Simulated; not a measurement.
Theory: DFT PBE, scalar-relativistic, plane waves, PAW. Settings: cutoff 420 eV, Γ-centred meshes spaced at most about 0.3 Å⁻¹, and about 0.25 Å⁻¹ or finer for metals (2π included), Gaussian smearing. No spin polarisation.

All energies are static (0 K, no zero-point motion).

Compare these two cells of CsGe₃Cl, each relaxed at this level.

A.

```
Cs Ge Cl
1.0
     5.34488    0.00000    0.00000
     0.00000    5.34488    0.00000
     0.00000    0.00000    5.34488
Cs Ge Cl
1 3 1
Direct
  0.00000 0.00000 0.00000
  0.00000 0.50000 0.50000
  0.50000 0.00000 0.50000
  0.50000 0.50000 0.00000
  0.50000 0.50000 0.50000
```

B.

```
Cs Ge Cl
1.0
     6.07671    0.00000    0.00000
     0.00000    6.07671    0.00000
     0.00000    0.00000    6.07671
Cs Ge Cl
1 3 1
Cartesian
  3.0384 3.0384 3.0384
  0.0000 3.0384 3.0384
  3.0384 0.0000 3.0384
  3.0384 3.0384 0.0000
  0.0000 0.0000 0.0000
```

Question: Which arrangement of the elements on these sites is preferred, and by what margin?

Answer: A is lower, by 1.05 eV/atom. The two share one framework of sites and differ in which element sits where. A has the antiperovskite type, space group Pm-3m (No. 221), 30.5 Å³/atom and no gap on its mesh; B has space group Pm-3m (No. 221), 44.9 Å³/atom and no gap. The shortest distance is 2.67 Å (Ge–Cl) in A and 3.04 Å (Cs–Ge) in B. The denser one is the lower, and pressure would at first widen the difference. Even the lower one lies +0.56 eV/atom against the reference forms of the elements (uncorrected), so neither is stable at this level. In A, Cs is surrounded by 12 Ge at 3.78 Å; Ge has 2 Cl at 2.67 Å, 4 Cs at 3.78 Å and 8 Ge at 3.78 Å; Cl has 6 Ge at 2.67 Å. In B, Cs is surrounded by 6 Ge at 3.04 Å; around Ge lie 2 Cs at 3.04 Å, 4 Cl at 4.30 Å and 8 Ge at 4.30 Å; Cl has 12 Ge at 4.30 Å (long against the sum of covalent radii). Both come from invented guesses. The lowest form computed isn't among them: it has space group P4mm (No. 99), 29.3 Å³/atom and lies 0.90 eV/atom below the best shown.
